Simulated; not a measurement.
All numbers below come from DFT PBE, scalar-relativistic, plane waves, PAW, and for the lanthanide a 4f-in-core norm-conserving potential. All cells share a 690 eV cutoff and Γ-centred k meshes spaced at most about 0.3 Å⁻¹ (about 0.25 or finer for metals, 2π included). No spin polarisation in the final relaxations.

All energies are static (0 K, no zero-point motion).

Two relaxed structures of SmO₅:

A.

```cif
data_structure
_symmetry_space_group_name_H-M 'P6/mmm'
_symmetry_Int_Tables_number 191
_cell_length_a 3.9180
_cell_length_b 3.9180
_cell_length_c 5.7970
_cell_angle_alpha 90.000
_cell_angle_beta 90.000
_cell_angle_gamma 120.000
_cell_volume 77.07
loop_
_atom_site_label
_atom_site_type_symbol
_atom_site_symmetry_multiplicity
_atom_site_Wyckoff_symbol
_atom_site_fract_x
_atom_site_fract_y
_atom_site_fract_z
_atom_site_occupancy
Sm1 Sm 1 a 0.00000 0.00000 0.00000 1
O1 O 2 c 0.33333 0.66667 0.00000 1
O2 O 3 g 0.50000 0.00000 0.50000 1
```

B.

```cif
data_structure
_symmetry_space_group_name_H-M 'P-6m2'
_symmetry_Int_Tables_number 187
_cell_length_a 3.9189
_cell_length_b 3.9189
_cell_length_c 6.2797
_cell_angle_alpha 90.000
_cell_angle_beta 90.000
_cell_angle_gamma 120.000
_cell_volume 83.52
loop_
_atom_site_label
_atom_site_type_symbol
_atom_site_symmetry_multiplicity
_atom_site_Wyckoff_symbol
_atom_site_fract_x
_atom_site_fract_y
_atom_site_fract_z
_atom_site_occupancy
Sm1 Sm 1 f 0.66667 0.33333 0.50000 1
O1 O 2 i 0.66667 0.33333 0.89987 1
O2 O 1 a 0.00000 0.00000 0.00000 1
O3 O 2 g 0.00000 0.00000 0.37197 1
```

Question: Which form is favoured at zero pressure, and by what margin per atom?

Answer: B is lower, by 288 meV/atom. A has space group P6/mmm (No. 191), 12.8 Å³/atom and no gap on its mesh; B has space group P-6m2 (No. 187), 13.9 Å³/atom and no gap. Counting O atoms around Sm (those within 1.25 times the shortest such distance or 1.15 times the sum of covalent radii, 1.27 where that leaves under three), A has Sm 6 and B has Sm 8. B holds O–O pairs (shortest 1.26 Å, as in O₂); in A the shortest O–O distance is 1.96 Å. In A, Sm is surrounded by 6 O at 2.26 Å; O on a site of symmetry -6m2 is surrounded by 3 Sm at 2.26 Å and 3 O at 2.26 Å; around O on a site of symmetry mmm lie 4 O at 1.96 Å (long against the sum of covalent radii). In B, Sm is surrounded by 8 O at 2.40–2.51 Å; around O on a site of symmetry 3m lie 1 O at 1.26 Å, 3 O at 2.35 Å and 1 Sm at 2.51 Å; around O on a site of symmetry -6m2 lie 8 O at 2.34–2.35 Å (long against the sum of covalent radii); 1 more site not described. Both come from invented guesses. A third cell relaxed alike, in P6/mmm, lies 0.61 eV/atom below the lower of the two.

Weakly bound directions are ill-defined at this level, which has no dispersion term (P6/mmm), and this can change margins and order among such cells. In P6/mmm, P-6m2 an odd number of valence electrons (the lanthanide is held trivalent, its 4f shell in the core) allows no gap without spin; another valence of the lanthanide, a larger cell or a magnetic state could open one. A magnetic state wasn't ruled out in cells without spin, among them P6/mmm, P-6m2. Cells relaxed within their symmetry can be saddle points.

The lanthanide is trivalent by construction, without f bands, f moments or other valences.

Time and hardware: 3 of the runs behind this (PBE cell relaxation; inputs of 6 atoms) needed 76 s to 3.3 min of wall time each, on one thread of Arm Neoverse V1. Launch command: `dft run input.yaml --threads 1 --pin off --max-ram 2560MiB --backend cpu --events-out ev --progress --plain --runs-dir out`. The hosts were shared with other jobs. The program was a development build.
